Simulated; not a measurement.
**Trial structures of BeZn₄O: starts and ends**

All numbers below come from an electronic-structure code, DFT PBE, scalar-relativistic, plane waves, PAW. Settings: cutoff 420 eV, Γ-centred meshes spaced at most about 0.3 Å⁻¹, and about 0.25 Å⁻¹ or finer for metals (2π included), Gaussian smearing. Collinear spin in cells that started with moments and kept them past the coarse steps, no spin elsewhere.

Each guess was relaxed in cell and atoms at zero pressure, within the symmetry of its start. These are static total energies at zero pressure. Coordination counts Be or Zn atoms around O (for each partner element, those within 1.25 times its shortest distance or 1.15 times the sum of covalent radii, where it is the nearest in units of that sum or under 1.3; the shortest distance is added where it is long for a bond).

```tsv
guess	made from	start group	V start (Å³/atom)	end group	V end (Å³/atom)	coordination at the end	gap on mesh (eV)	largest moment (μB)	E over the lowest end (meV/atom)
1	NdMgCu4 type	F-43m	12.4	?	?	?	?	?	?
2	random cell	P6/mmm	12.1	P6/mmm	14.1	O 6 from 2.4 Å	0	-	266
3	Mg4SiGe type	P4/mmm	15.6	P4/mmm	13.7	O 8 from 2.4 Å	0	-	0
4	TaTiB4 type	P6/mmm	10.7	P6/mmm	13.7	O 2 from 2.4 Å	0	0.5	461
5	random cell	P4/mmm	14.2	P4/mmm	13.8	O 8 from 2.5 Å	0	-	223
```

Guess 1 as it starts:

```cif
data_structure
_symmetry_space_group_name_H-M 'F-43m'
_symmetry_Int_Tables_number 216
_cell_length_a 6.6740
_cell_length_b 6.6740
_cell_length_c 6.6740
_cell_angle_alpha 90.000
_cell_angle_beta 90.000
_cell_angle_gamma 90.000
_cell_volume 297.28
loop_
_atom_site_label
_atom_site_type_symbol
_atom_site_symmetry_multiplicity
_atom_site_Wyckoff_symbol
_atom_site_fract_x
_atom_site_fract_y
_atom_site_fract_z
_atom_site_occupancy
Be1 Be 4 c 0.25000 0.25000 0.25000 1
Zn1 Zn 16 e 0.87713 0.37713 0.12287 1
O1 O 4 a 0.00000 0.00000 0.00000 1
```

Question: Predict the end of this guess and its energy over the lowest end.

Answer: It ends in space group F-43m (No. 216), with a = 6.971 Å, 14.1 Å³/atom and no gap, with moments up to 0.0 μB. It lies 0.54 eV/atom over the lowest end, above guess 4 and so the highest of the set. Counting Be or Zn atoms around O, this end has O 12 from 2.9 Å and the lowest (guess 3) has O 8 from 2.4 Å.

```
Be Zn O
1.0
     0.00000    3.48533    3.48533
     3.48533    0.00000    3.48533
     3.48533    3.48533    0.00000
Be Zn O
1 4 1
Cartesian
  5.2280 5.2280 5.2280
  2.6153 2.6153 2.6153
  2.6153 4.3553 4.3553
  4.3553 4.3553 2.6153
  4.3553 2.6153 4.3553
  0.0000 0.0000 0.0000
```

The zero of energy is the elements' standard structures at the same level (O₂ as a molecule); no fitted shifts are applied.

Question: Is the lowest end bound against the elements?

Answer: Yes: its formation energy is −0.08 eV/atom. A negative formation energy is needed for stability but isn't enough: competing phases decide.

Another magnetic order may lie lower. Cells relaxed within their symmetry can be saddle points. A lower structure may well exist outside this small set. Some structure types and database cells were kept out of the candidates from the start, so a known form may be missing.

Timing: 5 of the runs behind this (PBE cell relaxation; inputs of 6 atoms) took 85 s to 12 min of wall time each (median 2.7 min), on one thread of Intel Xeon at 2.7 GHz. Launch command: `dft run input.yaml --threads 1 --pin off --max-ram 2560MiB --backend cpu --events-out ev --progress --plain --runs-dir out`. The hosts were shared, and the program was a development build.
